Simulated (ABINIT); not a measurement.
The system is K2H.

```xyz
3
Lattice="0.0000 3.3077 3.3077 3.3077 0.0000 3.3077 3.3077 3.3077 0.0000" Properties=species:S:1:pos:R:3 pbc="T T T"
K     1.6538    1.6538    1.6538
K     4.9615    4.9615    4.9615
H     0.0000    0.0000    0.0000
```

The cell was built by a generator and needn't be a form met in nature.

| Property | Result |
| --- | --- |
| Program | ABINIT 10.8.3 (patched build) |
| Task | relaxation of cell and atoms |
| Functional | PBE |
| Dispersion | D3(BJ) |
| Potentials or basis | PseudoDojo NC SR PBE v0.4.1 standard |
| Cutoff | 1007 eV |
| k mesh | 5 × 5 × 5 |
| Occupations | fermi-dirac, width 0.05 eV |
| Spin | no spin polarisation |

At the start: pressure 3.2 GPa; volume 24.13 Å³/atom.

Task: Where does the relaxation end?

Result: Over 5 steps the energy falls by 61.9 meV/atom and the volume is 31.49 Å³/atom (+30.5 %); space group Fm-3m (No. 225, to 0.05 Å).

The path:
| step | energy change (eV) | largest force (eV/Å) | pressure (GPa) | volume (Å³) |
| --- | --- | --- | --- | --- |
| 1 | 0.0000 | 0.0000 | 3.23 | 72.38 |
| 2 | -0.0141 | 0.0000 | 3.06 | 73.10 |
| 3 | -0.1811 | 0.0000 | 0.37 | 90.56 |
| 4 | -0.1854 | 0.0000 | 0.05 | 93.88 |
| 5 | -0.1856 | 0.0000 | 0.00 | 94.48 |

Final structure:
```cif
data_structure
_symmetry_space_group_name_H-M 'P 1'
_symmetry_Int_Tables_number 1
_cell_length_a 5.1124
_cell_length_b 5.1124
_cell_length_c 5.1124
_cell_angle_alpha 60.000
_cell_angle_beta 60.000
_cell_angle_gamma 60.000
_cell_volume 94.48
loop_
_atom_site_label
_atom_site_type_symbol
_atom_site_fract_x
_atom_site_fract_y
_atom_site_fract_z
_atom_site_occupancy
K1 K 0.25000 0.25000 0.25000 1
K2 K 0.75000 0.75000 0.75000 1
H1 H 0.00000 0.00000 0.00000 1
```

Caveat: the volume moved by over 15 %; pairwise dispersion overbinds metals, which lowers pressure and volume.

Time and hardware: the PBE+D3(BJ) cell relaxation behind this (3 atoms in its input) took 52 s on 4 MPI ranks of Arm Neoverse V2. Launch command: `mpirun --bind-to none -np 4 abinit run.abi > log 2>&1`. The host was shared with other jobs.
